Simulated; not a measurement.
## Structures of Zr3Ge: which is lowest?

Plane-wave DFT with scalar-relativistic PAW potentials, cutoff 420 eV, Γ-centred meshes chosen by cell and gap, Gaussian smearing with energies taken to zero width. Every cell was relaxed (cell and atoms) in a run of its own, within the symmetry of its start. Functional: PBE.

Relaxed structures (starts from databases or built by putting these elements on another compound's sites):
A. Pm-3m, 4 atoms in the computed cell, a = 4.342 Å; sites (symmetry × multiplicity) Zr 4/mm.m × 3, Ge m-3m × 1; start: built
B. I4/mmm, 4 atoms in the computed cell, a = 4.215 Å, c = 9.365 Å; sites (symmetry × multiplicity) Zr -4m2 × 4 + 4/mmm × 2, Ge 4/mmm × 2; start: built

Task: Rank them by energy. Could pressure change the order?

Result:
```tsv
structure	group	E − E(lowest) (meV/atom)	V (Å³/atom)	gap on mesh (eV)
A	Pm-3m	0.0	20.47	0.00
B	I4/mmm	41	20.80	0.00
```

A is lowest, 41 meV/atom under B. The lowest is also the densest of these, so pressure wouldn't bring one of the others in at first order. Other structures may lie lower than all of these, and vibrations aren't counted.

Run times: of two timed runs behind this (PBE cell relaxation; inputs of 4 atoms), the shorter took 96 s of wall time and the longer 4.9 min, on one thread of Arm Neoverse N1 or Intel Xeon 6975P-C (Granite Rapids). The hosts were shared with other jobs. The program was a development build.
